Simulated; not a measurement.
# TcS2 (C2/m): a series of runs

The runs below take TcS2 through single point, with PBE+U.

All numbers are computed with an electronic-structure code; they aren't measurements. Logs are shortened: lines on timing, memory, paths and dates and some standing lists are left out, and cuts for length are marked.

### Step 1. Starting point

The structure is monoclinic, space group C2/m (No. 12). The conventional cell has a = 6.283 Å, b = 3.852 Å, c = 4.430 Å, α = 90.00°, β = 90.04°, γ = 90.00°. Tc (site symmetry 2/m) has 6 S at 2.34 to 2.60 Å as nearest neighbours. S (site symmetry m) has 3 Tc at 2.34 to 2.60 Å as nearest neighbours.

The cell comes from a database or a generator and needn't be the stable form of this composition.

### Step 2. Single point, PBE+U, collinear spin, random start

Input file input.yaml:

```yaml
crystal:
  lattice:
    - [3.14169654, -1.92592247, 0.0]
    - [3.14169654, 1.92592247, 0.0]
    - [-0.00309304, 0.0, 4.43045093]
  atoms:
    - { symbol: Tc, position: [0.0, 0.0, 0.0], spin: 0.36 }
    - { symbol: S, position: [0.6879, 0.6879, 0.2889] }
    - { symbol: S, position: [0.3121, 0.3121, 0.7111] }
hamiltonian:
  xc: pbe
  pseudopotentials: { kind: paw }
  hubbard: { sites: [{ species: Tc, l: d, u_eff: 8.0 }] }
magnetization:
  spin_polarized: true
kpoints:
  mp_grid: { grid: [6, 6, 4] }
scf:
  occupations: { method: gaussian, width: 0.05 }
output:
  forces: true
  stress: true
  eigenvalues: true
```

Potentials or basis: built-in PAW earlier set.

Run with:

```bash
$ dft run input.yaml --threads 2 --pin off --max-ram 5632MiB --backend cpu --events-out ev --progress --plain --runs-dir out
```

Standard output:

```text
Warning: RAYON_NUM_THREADS=2 ignored (pool sized by the plan → 2); use --threads N
Tc: projections on atomic orbitals take those of the free atom [Ar 3d10] 4s2 4p6 4d5 5s2, of charge +0.00 (hamiltonian.pseudopotentials.projection_atoms); the dataset's partial waves leave at most 5.0e-5 of an orbital's norm unspanned inside its sphere
S: projections on atomic orbitals take those of the free atom [Ne] 3s2 3p4, of charge +0.00 (hamiltonian.pseudopotentials.projection_atoms); the dataset's partial waves leave at most 1.6e-7 of an orbital's norm unspanned inside its sphere
Engine: dft, x86_64-unknown-linux-gnu
Pseudopotentials: kind: paw
Pseudopotential: Tc, paw, valence charge 15, recommended cutoff 500 eV (normal), Tc.paw
Pseudopotential: S, paw, valence charge 6, recommended cutoff 420 eV (normal), S.paw
Functional definition: PBE
  parameter kappa = 0.804
  parameter beta = 0.06672455060314922
  exchange = pbe_x(kappa = kappa, mu = beta*pi^2/3)
  correlation = pbe_c(beta = beta)
Crystal: 3 atoms, lattice volume = 53.614 Å³
Basis set: ecut = 500 eV, 1349 PW (Γ), exchange–correlation on 54×54×72 points (8 copies of the dense FFT grid, shifted against one another)
Bands: 18, of which v1, the nominal top of the filled ones, is band 14 counted from 1 (13 counted from 0)
Symmetry: 4 space group operations
Space group: C2/m (ITA 12), of the structure as read, at distance tolerance 3.8e-5 Å
Magnetic group: BNS 12.58 (UNI 65), of the structure as read, at distance tolerance 3.8e-5 Å
k-points: 47 of 144
Non-local potential: Tc, projectors of the file, l = 0: 3, l = 1: 3, l = 2: 2, l = 3: 2
Non-local potential: S, projectors of the file, l = 0: 2, l = 1: 2, l = 2: 2
PAW form: soft (Blöchl's): semilocal exchange-correlation on the pseudo side does not see the compensation charge
PAW one-centre angular grid: Tc, 590 points (default); XC on 64 Gauss nodes
PAW one-centre angular grid: S, 110 points (default); XC on 64 Gauss nodes
Initial density: superposition of atomic densities (chi_scale 0.1, normalization cell, long waves kept (reshape's long-wave potential 0.00 eV rms))
Starting moments: Σ|m| = 0.36 μB on 1 of 3 sites
Initial wavefunctions: pseudopotential atomic-orbital guess
Functional: x = pbe(κ = 0.804, μ = 0.2195149727645171), c = pbe(β = 0.06672455060314922)
SCF iter   1: F=—  HF=-7192.628162 eV  |F-HF|=—  |Δ(HF+E_count)|=         —  Δρ=4.65e-2 (↑4.65e-2 ↓2.71e-2)  dr2=5.92e0  dr2_m=8.64e-2  M=0.819 μB ∫|m|=0.864 μB  β_m=1.00  ethr=3.10e-3  ⟨swp⟩=5.2  Hψ=8493  notcnv=0
preconditioner: auto → Kerker (q_TF=auto, 2.434 Å⁻¹)  [metal: Δε(μ)=0.032 eV  Ē_g=7.688 eV  σ=0.050 eV  W_gap=0.34  n_scr=16 (ndim 8)  ℏωp=22.1 eV  f_vac=0.000  D(μ)=3.91/eV (n_scr^D=44)]
spin=Collinear: Kerker preconditioning applied to the charge; magnetization (m = ρ↑ − ρ↓) channel mixes plain (no charge-response kernel on spin).
SCF iter   2: F=—  HF=-7192.886351 eV  |F-HF|=—  |Δ(HF+E_count)|=   2.58e-1  Δρ=3.29e-2 (↑3.29e-2 ↓2.29e-2)  dr2=8.37e-1  dr2_m=2.58e-1  M=1.602 μB ∫|m|=1.689 μB  β_m=1.00  ethr=3.10e-3  ⟨swp⟩=2.5  Hψ=3326  notcnv=0  defer=27
SCF iter   3: F=—  HF=-7193.708187 eV  |F-HF|=—  |Δ(HF+E_count)|=   8.22e-1  Δρ=2.84e-2 (↑2.05e-2 ↓2.84e-2)  dr2=3.55e-1  dr2_m=2.27e-1  M=2.442 μB ∫|m|=2.543 μB  β_m=1.00  ethr=3.10e-3  ⟨swp⟩=1.6  Hψ=2014  notcnv=0  defer=28
SCF iter   4: F=—  HF=-7194.588482 eV  |F-HF|=—  |Δ(HF+E_count)|=   8.80e-1  Δρ=1.33e-2 (↑1.33e-2 ↓9.42e-3)  dr2=9.93e-2  dr2_m=4.79e-2  M=2.690 μB ∫|m|=2.892 μB  β_m=1.00  ethr=1.32e-3  ⟨swp⟩=2.2  Hψ=3638  notcnv=0  defer=35
SCF iter   5: F=—  HF=-7195.236499 eV  |F-HF|=—  |Δ(HF+E_count)|=   6.48e-1  Δρ=1.14e-2 (↑7.70e-3 ↓1.14e-2)  dr2=6.64e-2  dr2_m=3.10e-2  M=2.906 μB ∫|m|=3.211 μB  β_m=0.30  ethr=3.68e-4  ⟨swp⟩=2.1  Hψ=2693  notcnv=0  defer=41
Mixer restart at iter 5: flushing history
spin-set hold released at iteration 5 (site moments contracting): the magnetisation degrees of freedom join the quasi-Newton model from the next iteration; the mixer history was flushed
SCF iter   6: F=—  HF=-7195.741904 eV  |F-HF|=—  |Δ(HF+E_count)|=   5.05e-1  Δρ=1.35e-2 (↑9.13e-3 ↓1.35e-2)  dr2=8.10e-2  dr2_m=4.70e-2  M=3.000 μB ∫|m|=3.386 μB  β_m=0.44  ethr=2.46e-4  ⟨swp⟩=1.5  Hψ=2165  notcnv=0  defer=41
SCF iter   7: F=—  HF=-7196.659881 eV  |F-HF|=—  |Δ(HF+E_count)|=   9.18e-1  Δρ=1.12e-2 (↑1.12e-2 ↓3.74e-3)  dr2=6.66e-2  dr2_m=2.06e-2  M=3.039 μB ∫|m|=3.912 μB  β_m=0.61  ethr=2.46e-4  ⟨swp⟩=3.1  Hψ=3438  notcnv=0  defer=41
SCF iter   8: F=—  HF=-7196.710979 eV  |F-HF|=—  |Δ(HF+E_count)|=   5.11e-2  Δρ=5.65e-3 (↑5.65e-3 ↓3.22e-3)  dr2=9.48e-3  dr2_m=8.54e-3  M=3.019 μB ∫|m|=4.099 μB  β_m=0.81  ethr=2.46e-4  ⟨swp⟩=2.9  Hψ=3508  notcnv=0  defer=46
SCF iter   9: F=—  HF=-7196.738199 eV  |F-HF|=—  |Δ(HF+E_count)|=   2.72e-2  Δρ=3.23e-3 (↑2.88e-3 ↓3.23e-3)  dr2=1.21e-3  dr2_m=4.41e-3  M=3.014 μB ∫|m|=4.202 μB  β_m=0.90  ethr=3.51e-5  ⟨swp⟩=2.6  Hψ=3239  notcnv=0  defer=47
SCF iter  10: F=—  HF=-7196.759099 eV  |F-HF|=—  |Δ(HF+E_count)|=   2.09e-2  Δρ=1.46e-3 (↑6.45e-4 ↓1.46e-3)  dr2=3.36e-3  dr2_m=2.54e-4  M=3.014 μB ∫|m|=4.388 μB  β_m=0.95  ethr=4.50e-6  ⟨swp⟩=3.0  Hψ=3649  notcnv=0  defer=48
SCF iter  11: F=—  HF=-7196.759585 eV  |F-HF|=—  |Δ(HF+E_count)|=   4.87e-4  Δρ=4.29e-4 (↑2.33e-4 ↓4.29e-4)  dr2=1.99e-4  dr2_m=3.68e-5  M=3.014 μB ∫|m|=4.409 μB  β_m=0.98  ethr=4.50e-6  ⟨swp⟩=2.1  Hψ=2942  notcnv=0  defer=48
SCF iter  12: F=—  HF=-7196.759742 eV  |F-HF|=—  |Δ(HF+E_count)|=   1.57e-4  Δρ=1.16e-4 (↑6.78e-5 ↓1.16e-4)  dr2=1.14e-5  dr2_m=2.54e-6  M=3.014 μB ∫|m|=4.430 μB  β_m=0.99  ethr=7.38e-7  ⟨swp⟩=2.0  Hψ=2723  notcnv=0  defer=48
SCF iter  13: F=—  HF=-7196.759756 eV  |F-HF|=—  |Δ(HF+E_count)|=   1.37e-5  Δρ=3.05e-5 (↑1.70e-5 ↓3.05e-5)  dr2=8.50e-7  dr2_m=1.37e-7  M=3.014 μB ∫|m|=4.427 μB  β_m=0.99  ethr=4.21e-8  ⟨swp⟩=2.0  Hψ=2692  notcnv=0  defer=48
iter 14 did not close the SCF: its close was put off for a magnetic moment that had not settled (scf_convergence_deferred on its scf_iter line)
SCF iter  14: F=-7196.759758 eV  HF=-7196.759757 eV  |F-HF|=6.99e-8  |Δ(HF+E_count)|=   1.42e-6  Δρ=9.12e-6 (↑4.50e-6 ↓9.12e-6)  dr2=3.44e-8  dr2_m=1.54e-8  M=3.014 μB ∫|m|=4.428 μB  β_m=1.00  ethr=3.70e-10  ⟨swp⟩=5.7  Hψ=8149  notcnv=0
SCF iter  15: F=-7196.759758 eV  HF=-7196.759758 eV  |F-HF|=2.63e-9  |Δ(HF+E_count)|=   1.60e-7  Δρ=1.59e-6 (↑1.02e-6 ↓1.59e-6)  dr2=1.61e-9  dr2_m=2.55e-10  M=3.014 μB ∫|m|=4.428 μB  ethr=1.27e-10  ⟨swp⟩=2.0  Hψ=5764  notcnv=0
SCF 1 converged in 15 iterations: F = -7196.759758 eV  dr2 = 1.61e-9
SCF converged after 15 iterations
Magnetization: 3.0139 μB (15.0069 up, 11.9931 down)
Absolute magnetization: 4.4271 μB (∫|ρ↑−ρ↓|, with the PAW one-centre terms)
Spin contamination: 0.5325 ħ² per cell (⟨S²⟩ above its minimum at these occupations)
Per-site moments (μB) at R_I (Å): [(2.841181910858449, 0.966298430586197), (-0.2867311280917179, 0.9662984305861971), (-0.2867311280917175, 0.966298430586197)]
Free energy (F): -7196.759758 eV
Harris-Foulkes:  -7196.759758 eV  (|F-HF|=2.63e-9)
Internal energy: -7196.759028 eV  (E = F + TS)
E sigma→0 (E₀):  -7196.759393 eV
Entropy (-TS):   -0.000729 eV (-0.243 meV/atom)
Fermi energy:    11.134192 eV
--- Per-component energies (eV) ---
  E_band       = -190.964312
  E_kinetic    = 840.398940
  E_local      = -2037.427009  (includes V_loc(G=0)·N_el)
  E_nonlocal   = 346.282497
  E_hartree    = 637.745532
  E_xc         = -434.065339
  E_vxc        = -470.159037  (∫ρ·V_xc dr)
  E_hubbard    = 3.739341  (on-site DFT+U / exact-exchange correction)
  E_vhub       = -14.204732  (the Hubbard potential's part of the band-sum identity)
  E_paw        = -4479.906295  (= ΣΔE_a)
  E_vpaw       = -131.346046  (= ΣTr[D̂ρ^β])
  E_aug_tail   = -0.000027  (compensation charges beyond the density's cutoff)
  E_ewald      = -2073.526669
  E_smearing   = -0.000729  (= −TS)
  E_closure    = -0.000000  (closes the sum)
  Σ components = -7196.759758   (vs F -7196.759758, Δ=0.00e0)
--- Forces (eV/Å), atoms counted from 1 ---
  atom   1  Tc     0.00000000     0.00000000     0.00000000
  atom   2  S     -1.42613147     0.00000000     0.28436626
  atom   3  S      1.42613147     0.00000000    -0.28436626
  max |Σ_I F_I| component: 2.22e-16 eV/Å
--- Stress (GPa, compression-positive) ---
       19.597432       0.000000     -10.003812
        0.000000       6.210774       0.000000
      -10.003812       0.000000      18.221839
  P = ⅓ Tr σ = 14.6767 GPa (146.767 kbar)
--- Band table (eV; the first three rows and the last of 94) ---
  k-point 0 ↑: bands = ["-57.8015", "-29.9794", "-29.9197", "-29.9087", "-3.6574", "-0.0096", "2.5010", "3.0504", "3.7964", "4.6459", "4.7529", "8.0957", "9.9856", "10.7309", "10.7849", "11.9116", "12.2237", "14.7324"]
  k-point 1 ↑: bands = ["-57.8016", "-29.9805", "-29.9196", "-29.9087", "-3.3008", "-0.9267", "3.1182", "3.2309", "3.8369", "4.5668", "4.7054", "8.2243", "9.4653", "9.7468", "10.8042", "12.2944", "12.8956", "15.5273"]
  k-point 2 ↑: bands = ["-57.8018", "-29.9816", "-29.9195", "-29.9086", "-2.4328", "-2.1682", "3.1897", "3.7707", "3.8783", "4.4918", "4.7031", "8.6145", "8.9409", "9.5366", "9.6026", "13.1403", "13.6102", "16.8955"]
  k-point 46 ↓: bands = ["-55.3610", "-27.4850", "-27.2308", "-27.2215", "-2.2780", "-1.2590", "5.6310", "5.6644", "7.0342", "8.0086", "8.8819", "9.5919", "13.7519", "14.2534", "15.0271", "15.4348", "15.6733", "17.0673"]
Occupation matrices written to <dir>
```

Wall time 7.1 s (2 threads of Intel Xeon Platinum 8488C (Sapphire Rapids), shared host); peak memory 0.5 GiB.

What came out:

- Free energy: -7196.7598 eV
- Pressure: 14.7 GPa
- Largest force: 1.454 eV/Å
- Band gap on the k mesh: none (metal or under the smearing width)
- Net moment: 3.01 μB per cell
- Absolute moment: 4.43 μB per cell
- Site moments: Tc +2.84; S -0.29 μB

Forces in eV/Å, atoms in the order of the input:
```
Tc   0.000  0.000  0.000
S   -1.426  0.000  0.284
S    1.426  0.000 -0.284
```

Stress tensor (GPa, compression positive):
```
 19.60   0.00 -10.00
  0.00   6.21   0.00
-10.00   0.00  18.22
```

Eigenvalues of the final occupation matrices:
```tsv
site	spin	trace	eigenvalues
site 1	1	4.58	0.74 0.88 0.98 0.99 0.99
site 1	2	0.84	0.03 0.07 0.07 0.26 0.41
```

Caveat: the magnetic or orbital state may not be the lowest; forces of over 1 eV/Å show positions far from the minimum, so gaps and moduli don't describe the material at rest. The state reached can hang on the start; a lower one may exist.

### Step 3. Single point, PBE+U, collinear spin, ferromagnetic start

input.yaml, as its differences from that of step 2:

```diff
@@ -6,3 +6,3 @@
   atoms:
-    - { symbol: Tc, position: [0.0, 0.0, 0.0], spin: 0.36 }
+    - { symbol: Tc, position: [0.0, 0.0, 0.0], spin: 0.5 }
     - { symbol: S, position: [0.6879, 0.6879, 0.2889] }
@@ -12,3 +12,3 @@
   pseudopotentials: { kind: paw }
-  hubbard: { sites: [{ species: Tc, l: d, u_eff: 8.0 }] }
+  hubbard: { sites: [{ species: Tc, l: d, u_eff: 6.0 }] }
 magnetization:
@@ -23 +23,5 @@
   eigenvalues: true
+  write_density: true
+  write_potential: true
+  elf: true
+  volumetric_format: npy
```

Potentials or basis: built-in PAW earlier set.

Run with:

```bash
$ dft run input.yaml --threads 2 --pin off --max-ram 5632MiB --backend cpu --events-out ev --progress --plain --runs-dir out
```

Wall time 6.9 s (2 threads of Intel Xeon Platinum 8488C (Sapphire Rapids), shared host); peak memory 0.51 GiB.

It converged, with:

```
Free energy            : -7197.7643 eV
Pressure               : 10.7 GPa
Largest force          : 1.432 eV/Å
Band gap on the k mesh : none (metal or under the smearing width)
Net moment             : 3.01 μB per cell
Absolute moment        : 3.98 μB per cell
Site moments           : Tc +2.65; S -0.20 μB
```

Forces on the atoms (eV/Å):
```
Tc   0.000  0.000  0.000
S   -1.430  0.000 -0.087
S    1.430  0.000  0.087
```

Stress tensor (GPa, compression positive):
```
14.42  0.00 -9.94
 0.00  1.64  0.00
-9.94  0.00 15.93
```

Levels at points of the mesh, in eV from the Fermi level:
Spin up:
| k point | band 12 | band 13 | band 14 | band 15 | band 16 | band 17 | band 18 |
| --- | --- | --- | --- | --- | --- | --- | --- |
| (0.00, 0.00, 0.00) | -2.74 | -1.19 | -0.46 | -0.12 | 0.70 | 1.30 | 3.62 |
| (0.00, 0.00, -0.50) | -2.57 | -2.25 | -1.64 | -1.48 | 2.20 | 2.69 | 5.78 |
| (0.00, -0.50, 0.00) | -3.56 | -3.40 | -2.63 | -2.54 | 0.41 | 2.86 | 6.68 |
| (0.00, -0.50, -0.50) | -3.92 | -3.37 | -1.88 | -0.17 | 0.37 | 2.12 | 4.72 |
| (-0.50, -0.50, 0.00) | -4.02 | -3.65 | -2.43 | -2.34 | 1.55 | 2.23 | 6.10 |
| (-0.50, -0.50, -0.50) | -4.23 | -3.37 | -2.09 | -1.39 | -0.40 | 1.92 | 5.76 |
Spin down:
| k point | band 8 | band 9 | band 10 | band 11 | band 12 | band 13 | band 14 | band 15 | band 16 | band 17 |
| --- | --- | --- | --- | --- | --- | --- | --- | --- | --- | --- |
| (0.00, 0.00, 0.00) | -4.55 | -4.44 | -1.33 | -0.70 | 0.44 | 1.49 | 1.72 | 2.52 | 2.73 | 3.38 |
| (0.00, 0.00, -0.50) | -3.67 | -2.85 | -2.67 | -2.49 | -1.81 | 1.48 | 1.99 | 2.50 | 4.03 | 4.35 |
| (0.00, -0.50, 0.00) | -3.73 | -3.68 | -3.48 | -2.87 | -2.57 | 1.11 | 2.54 | 2.91 | 3.63 | 4.41 |
| (0.00, -0.50, -0.50) | -5.95 | -4.48 | -1.92 | -1.71 | -0.29 | 1.91 | 2.00 | 2.95 | 3.59 | 3.88 |
| (-0.50, -0.50, 0.00) | -4.14 | -3.84 | -2.56 | -2.29 | -2.18 | 1.06 | 2.40 | 2.47 | 3.32 | 4.53 |
| (-0.50, -0.50, -0.50) | -5.43 | -4.25 | -3.21 | -2.19 | -1.48 | 1.80 | 2.36 | 2.90 | 3.59 | 3.85 |

Eigenvalues of the final occupation matrices:
```tsv
site	spin	trace	eigenvalues
site 1	1	4.47	0.68 0.83 0.98 0.98 0.99
site 1	2	0.99	0.04 0.09 0.10 0.32 0.44
```

Caveat: the magnetic or orbital state may not be the lowest; forces of over 1 eV/Å show positions far from the minimum, so gaps and moduli don't describe the material at rest.

### Step 4. Single point, PBE+U, collinear spin, ferromagnetic start

input.yaml is that of step 3.

Run with:

```bash
$ dft run input.yaml --threads 2 --pin off --max-ram 5632MiB --backend cpu --events-out ev --progress --plain --runs-dir out
```

Run time: 7.6 s. Hardware: 2 threads of Intel Xeon Platinum 8488C (Sapphire Rapids), shared host; peak memory 0.51 GiB.

It converged, with:

- Free energy: -7197.7643 eV
- Pressure: 10.7 GPa
- Largest force: 1.432 eV/Å
- Band gap on the k mesh: none (metal or under the smearing width)
- Net moment: 3.01 μB per cell
- Absolute moment: 3.98 μB per cell
- Site moments: Tc +2.65; S -0.20 μB

Forces in eV/Å, atoms in the order of the input:
```
Tc   0.000  0.000  0.000
S   -1.430  0.000 -0.087
S    1.430  0.000  0.087
```

Stress tensor (GPa, compression positive):
```
14.42  0.00 -9.94
 0.00  1.64  0.00
-9.94  0.00 15.93
```

Levels at points of the mesh, in eV from the Fermi level:
Spin up:
```csv
k point,band 12,band 13,band 14,band 15,band 16,band 17,band 18
"(0.00, 0.00, 0.00)",-2.74,-1.19,-0.46,-0.12,0.70,1.30,3.62
"(0.00, 0.00, -0.50)",-2.57,-2.25,-1.64,-1.48,2.20,2.69,5.78
"(0.00, -0.50, 0.00)",-3.56,-3.40,-2.63,-2.54,0.41,2.86,6.68
"(0.00, -0.50, -0.50)",-3.92,-3.37,-1.88,-0.17,0.37,2.12,4.72
"(-0.50, -0.50, 0.00)",-4.02,-3.65,-2.43,-2.34,1.55,2.23,6.10
"(-0.50, -0.50, -0.50)",-4.23,-3.37,-2.09,-1.39,-0.40,1.92,5.76
```
Spin down:
| k point | band 8 | band 9 | band 10 | band 11 | band 12 | band 13 | band 14 | band 15 | band 16 | band 17 |
| --- | --- | --- | --- | --- | --- | --- | --- | --- | --- | --- |
| (0.00, 0.00, 0.00) | -4.55 | -4.44 | -1.33 | -0.70 | 0.44 | 1.49 | 1.72 | 2.52 | 2.73 | 3.38 |
| (0.00, 0.00, -0.50) | -3.67 | -2.85 | -2.67 | -2.49 | -1.81 | 1.48 | 1.99 | 2.50 | 4.03 | 4.35 |
| (0.00, -0.50, 0.00) | -3.73 | -3.68 | -3.48 | -2.87 | -2.57 | 1.11 | 2.54 | 2.91 | 3.63 | 4.41 |
| (0.00, -0.50, -0.50) | -5.95 | -4.48 | -1.92 | -1.71 | -0.29 | 1.91 | 2.00 | 2.95 | 3.59 | 3.88 |
| (-0.50, -0.50, 0.00) | -4.14 | -3.84 | -2.56 | -2.29 | -2.18 | 1.06 | 2.40 | 2.47 | 3.32 | 4.53 |
| (-0.50, -0.50, -0.50) | -5.43 | -4.25 | -3.21 | -2.19 | -1.48 | 1.80 | 2.36 | 2.90 | 3.59 | 3.85 |

Eigenvalues of the final occupation matrices:
```tsv
site	spin	trace	eigenvalues
site 1	1	4.47	0.68 0.83 0.98 0.98 0.99
site 1	2	0.99	0.04 0.09 0.10 0.32 0.44
```

Caveat: the magnetic or orbital state may not be the lowest; forces of over 1 eV/Å show positions far from the minimum, so gaps and moduli don't describe the material at rest.

### Step 5. Single point, PBE+U, collinear spin, ferromagnetic start

input.yaml is that of step 4.

Run with:

```bash
$ dft run input.yaml --threads 2 --pin off --max-ram 5632MiB --backend cpu --events-out ev --progress --plain --runs-dir out
```

Wall time 7.4 s (2 threads of Intel Xeon Platinum 8488C (Sapphire Rapids), shared host); peak memory 0.51 GiB.

Results (log left out):

```yaml
Free_energy: -7197.7643 eV
Pressure: 10.7 GPa
Largest_force: 1.432 eV/Å
Band_gap_on_the_k_mesh: none (metal or under the smearing width)
Net_moment: 3.01 μB per cell
Absolute_moment: 3.98 μB per cell
Site_moments: Tc +2.65; S -0.20 μB
```

Forces on the atoms (eV/Å):
```
Tc   0.000  0.000  0.000
S   -1.430  0.000 -0.087
S    1.430  0.000  0.087
```

Stress tensor (GPa, compression positive):
```
14.42  0.00 -9.94
 0.00  1.64  0.00
-9.94  0.00 15.93
```

Levels at points of the mesh, in eV from the Fermi level:
Spin up:
```tsv
k point	band 13	band 14	band 15	band 16	band 17	band 18
(0.00, 0.00, 0.00)	-1.19	-0.46	-0.12	0.70	1.30	3.62
(0.00, 0.00, -0.50)	-2.25	-1.64	-1.48	2.20	2.69	5.78
(0.00, -0.50, 0.00)	-3.40	-2.63	-2.54	0.41	2.86	6.68
(0.00, -0.50, -0.50)	-3.37	-1.88	-0.17	0.37	2.12	4.72
(-0.50, -0.50, 0.00)	-3.65	-2.43	-2.34	1.55	2.23	6.10
(-0.50, -0.50, -0.50)	-3.37	-2.09	-1.39	-0.40	1.92	5.76
```
Spin down:
```csv
k point,band 10,band 11,band 12,band 13,band 14,band 15
"(0.00, 0.00, 0.00)",-1.33,-0.70,0.44,1.49,1.72,2.52
"(0.00, 0.00, -0.50)",-2.67,-2.49,-1.81,1.48,1.99,2.50
"(0.00, -0.50, 0.00)",-3.48,-2.87,-2.57,1.11,2.54,2.91
"(0.00, -0.50, -0.50)",-1.92,-1.71,-0.29,1.91,2.00,2.95
"(-0.50, -0.50, 0.00)",-2.56,-2.29,-2.18,1.06,2.40,2.47
"(-0.50, -0.50, -0.50)",-3.21,-2.19,-1.48,1.80,2.36,2.90
```

Eigenvalues of the final occupation matrices:
```
  site  spin  trace               eigenvalues
site 1     1   4.47  0.68 0.83 0.98 0.98 0.99
site 1     2   0.99  0.04 0.09 0.10 0.32 0.44
```

Caveat: the magnetic or orbital state may not be the lowest; forces of over 1 eV/Å show positions far from the minimum, so gaps and moduli don't describe the material at rest.
